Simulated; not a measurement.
## Where the states of Cs₃Bi lie

```cif
data_structure
_symmetry_space_group_name_H-M 'Fm-3m'
_symmetry_Int_Tables_number 225
_cell_length_a 9.5071
_cell_length_b 9.5071
_cell_length_c 9.5071
_cell_angle_alpha 90.000
_cell_angle_beta 90.000
_cell_angle_gamma 90.000
_cell_volume 859.29
loop_
_atom_site_label
_atom_site_type_symbol
_atom_site_symmetry_multiplicity
_atom_site_Wyckoff_symbol
_atom_site_fract_x
_atom_site_fract_y
_atom_site_fract_z
_atom_site_occupancy
Bi1 Bi 4 a 0.00000 0.00000 0.00000 1
Cs1 Cs 4 b 0.50000 0.00000 0.00000 1
Cs2 Cs 8 c 0.25000 0.75000 0.75000 1
```

The runs use the primitive cell with vectors (0.000, 4.754, 4.754), (4.754, 0.000, 4.754), (4.754, 4.754, 0.000) Å, to which the k mesh refers.

The cell was built from the D03 type and relaxed in the same program, and has space group Fm-3m; it needn't be a known or the stable phase.

Spin–orbit coupling is left out, though it moves levels of the heavy atoms by tenths of an eV or more.

All numbers below come from DFT, PBE, all-electron LAPW, scalar-relativistic.

Settings: a Γ-centred 7×7×7 k mesh, Fermi–Dirac smearing of 0.08 eV, basis error target 0.5 meV/atom, no spin polarisation.

States per eV and cell, averaged over 0.4 eV, from -10.7 to 3.5 eV, with energies (bin centres) from the valence-band top; empty bins are left out. The partial columns, the largest 3 alone, are projections on Löwdin-orthogonalised atomic shells (those that the program's projection atoms carry: the occupied ones and, for some elements, an empty d or f shell; other empty shells have no column), summed over atoms of an element. Weights on diffuse s and p shells depend on that basis and aren't pure angular character.

```csv
E (eV),total,Cs 5p,Bi 6p,Cs 6s
-10.6,14.98,14.67,0.04,0.19
-10.2,0.02,0.02,0.00,0.00
-9.8,7.38,6.50,0.03,0.23
-9.4,22.62,22.34,0.10,0.07
-9.0,0.08,0.01,0.00,0.01
-8.6,4.92,0.92,0.00,0.16
-1.0,2.42,0.04,1.45,0.72
-0.6,4.94,0.11,3.50,1.01
-0.2,7.64,0.13,6.59,0.29
0.6,0.06,0.00,0.01,0.03
1.0,0.23,0.00,0.05,0.11
1.4,2.96,0.05,0.20,1.55
1.8,6.42,0.07,0.39,2.84
2.2,7.34,0.04,0.34,1.73
2.6,8.30,0.02,0.25,0.68
3.0,5.02,0.01,0.15,0.32
3.4,5.59,0.02,0.22,0.75
```

(1) Which of the resolved shells contributes most in the top eV of the valence band?

Results:

(1) Bi 6p, with 77 % of all states there; Cs 6s follows with 13 %.

Time and hardware: the run behind this (4 atoms in its input) took 61 s of wall time on one thread (processor not recorded). The command was `dft run input.yaml --threads 1 --pin off --max-ram 3072MiB --backend cpu --events-out ev --progress --plain --runs-dir out`. The program was a development build.
